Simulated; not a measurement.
Single point with PBE, no spin polarisation. Cutoff 420 eV, PAW datasets, 6×6×6 Γ-centred k mesh, fermi-dirac filling (width 0.0771 eV).

Computed maps in the lattice plane spanned by a (left to right, 4.70 Å, 14 points from zero) and b (bottom to top, 4.70 Å, 14 points from zero), 60° apart, at height 0.722 along c. The fields are smooth PAW ones with compensation charges, not the true ones near nuclei.

Valence density. Digits on a logarithmic scale: 0 up to 0.03 e/Å³, each further digit a factor of 1.6, 9 from 1.3 e/Å³ up:
```
65544589999755
65544469999765
77654456898656
79986566666545
79999767875445
69999867886544
57999976776544
55899965666776
76677764456899
98666554446999
99766665445899
99866788654699
99865799976579
77655799998656
```

ELF. Ten even steps from '0' (0.06) to '9' (0.84):
```
22100288279721
21000049989722
77520002898512
89984111124202
79789314421001
49629913641000
07967931441000
01799950111353
61156520013899
97212100004997
59622221002882
59821588510497
99720699983179
87510595598326
```

Q: The cell is TaSiO$_{3}$. Which atoms lie within 0.2 Å of this plane, and where (fractions of a and b)?

A: O at (0.56, 0.96), O at (0.20, 0.56), O at (0.96, 0.20). The whole cell:
```xyz
10
Lattice="2.3499 4.0701 0.0000 -2.3499 4.0701 0.0000 0.0000 -2.7134 4.4923" Properties=species:S:1:pos:R:3 pbc="T T T"
Si    0.0000    0.0000    2.1251
Si    0.0000    5.4268    2.3673
Ta    0.0000    2.7134    0.3553
Ta    0.0000    2.7134    4.1370
O    -0.9242    4.2170    3.2449
O    -0.8401    1.1612    3.2449
O     1.7643    2.7620    3.2449
O     0.9242    1.2098    1.2475
O     0.8401    4.2656    1.2475
O    -1.7643    2.6648    1.2475
```

Origin: a known structure type with other elements, at an estimated volume, so it need not be a known compound. Caveats: atoms or cell far from equilibrium.

The run behind this (10 atoms in its input) took 96 s of wall time on one thread of AMD EPYC 9R45 (Zen 5), with a peak memory of 0.51 GiB. The command was `dft run input.yaml --threads 1 --pin off --max-ram 2560MiB --backend cpu --events-out ev --progress --plain --runs-dir out`. The host was shared with other jobs. The program was a development build.
